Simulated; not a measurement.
# Static calculation, TbN

System: TbN (rock salt type), 2 atoms in the cell.

Input (lattice in Å, positions in fractions of it; a bare `kind: paw` takes the build's default datasets)
```yaml
crystal:
  lattice:
    - [0, 2.4665, 2.4665]
    - [2.4665, 0, 2.4665]
    - [2.4665, 2.4665, 0]
  atoms:
    - { symbol: Tb, position: [0, 0, 0] }
    - { symbol: "N", position: [0.5, 0.5, 0.5] }
kpoints:
  mp_grid: { grid: [8, 8, 8] }
hamiltonian:
  xc: pbe
  pseudopotentials:
    kind: paw
    paw:
      "N": "pseudopotentials/pbe/paw/dft_paw_generated_hard_1/N.paw"
      Tb: "pseudopotentials/pbe/paw/dft_paw_generated_hard_1/Tb.paw"
scf:
  occupations: { method: fermi_dirac, width: 0.1 }
  convergence: { dr2_threshold: "1e-10 eV" }
  max_iter: 300
output:
  forces: true
  stress: true
  eigenvalues: true
```

Method: PBE, plane waves, PAW datasets (generated hard set) (development build).

Results

```
Plane-wave cutoff used : 700 eV
Pressure               : -4.24 GPa
Smearing term TS       : 355.2 meV/atom
Gap on the mesh        : none (metallic)
Valence electrons      : 34
Irreducible k-points   : 29
CPU time               : roughly 6 core-seconds on a shared host
```

Stress tensor in GPa, compression positive:
```
-4.24  0.00  0.00
 0.00 -4.24  0.00
 0.00  0.00 -4.24
```

The stress includes the program's correction for the finite plane-wave basis.

The k-mesh is modest, so these values aren't fully converged in k. The open f shell is treated without spin here, so this is a model state and not the ground state.
